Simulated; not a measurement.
A crystal relaxed with r2SCAN in a PAW code has space group P-43m (No. 215) and a = 5.915 Å.

```csv
atom,site,x,y,z
Xx,1a,0.0000,0.0000,0.0000
Sb,4e,0.2311,0.2311,0.2311
Ga,3c,0.5000,0.5000,0.0000
```

The r2SCAN gap is indirect, 0.21 eV (Γ to R), below the direct gap of 0.44 eV at Γ. HSE06 gives an indirect gap of 0.57 eV, from Γ to R; the least direct gap is 0.83 eV at Γ. Meshes: r2SCAN 4×4×4, HSE06 4×4×4.

Question: Which element is Xx?
A. Al
B. In
C. B
D. Tl

Answer: C. Xx is B: Ga3BSb4 as one 8-atom ordering (P-43m) on the zincblende lattice. Around B lie 4 Sb at 2.37 Å; around Sb lie 1 B at 2.37 Å and 3 Ga at 2.63 Å; around Ga lie 4 Sb at 2.63 Å.

All values are calculated for a non-magnetic cell, which may be hypothetical.

Spin-orbit coupling is left out, which matters wherever the heavy atoms make up the band edges.

The meshes of the hybrids are coarse, so their gaps aren't converged to the digits shown.

Cost: 5 timed runs behind this (inputs of 8 atoms) needed 8.4 s to 3 min of wall time each (median 17 s), on 4 threads of Arm Neoverse V1. The hosts were shared, so the times are rough. The program was a development build.
